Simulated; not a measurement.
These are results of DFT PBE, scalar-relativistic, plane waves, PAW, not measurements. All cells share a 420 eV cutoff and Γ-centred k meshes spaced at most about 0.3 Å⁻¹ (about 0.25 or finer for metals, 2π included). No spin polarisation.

These are static total energies at zero pressure.

Compare these two cells of CsCuAg3, each relaxed at this level.

A.

```
CELL_PARAMETERS angstrom
4.85802 0.00000 0.00000
0.00000 4.85802 0.00000
0.00000 0.00000 5.50822
ATOMIC_POSITIONS crystal
Cs 0.50000 0.50000 0.08222
Cu 0.00000 0.00000 0.36062
Ag 0.00000 0.50000 0.57039
Ag 0.00000 0.00000 0.85725
Ag 0.50000 0.00000 0.57039
```

B.

```
CELL_PARAMETERS angstrom
5.47218 0.00000 0.00000
-2.73609 4.73905 0.00000
0.00000 0.00000 6.48158
ATOMIC_POSITIONS crystal
Cs 0.00000 0.00000 0.00000
Cu 0.00000 0.00000 0.50000
Ag 0.50000 0.00000 0.50000
Ag 0.00000 0.50000 0.50000
Ag 0.50000 0.50000 0.50000
```

Question: Which would you expect to be lower, and how large is the difference?

Answer: B is lower, by 109 meV/atom. A has space group P4mm (No. 99), 26.0 Å³/atom and no gap on its mesh; B has space group P6/mmm (No. 191), 33.6 Å³/atom and no gap. Counting all near atoms (those within 1.25 times the shortest distance at each site; a plus sign parts nearer from farther groups; a slash parts the counts of unlike sites), A has Cs 16, Cu 6, Ag 4/6 and B has Cs 2, Cu 6+2, Ag 6. The lower one is the more open, so pressure narrows the difference. Even the lower one lies +0.13 eV/atom against the reference forms of the elements (uncorrected), so neither is stable at this level. In A, around Cs lie 12 Ag at 3.62–3.72 Å, 4 Cu at 3.76 Å and 4 Cs at 4.86 Å; Cu is surrounded by 6 Ag at 2.69–2.77 Å and 4 Cs at 3.76 Å; Ag on a site of symmetry 2mm has 2 Cu at 2.69 Å, 2 Ag at 2.90 Å, 4 Ag at 3.44 Å and 4 Cs at 3.62–3.72 Å; 1 more site not described. In B, around Cs lie 2 Cu at 3.24 Å and 12 Ag at 4.24 Å; Cu is surrounded by 6 Ag at 2.74 Å and 2 Cs at 3.24 Å; Ag has 2 Cu at 2.74 Å, 4 Ag at 2.74 Å and 4 Cs at 4.24 Å. Both come from invented guesses.

Cells relaxed within their symmetry can be saddle points.
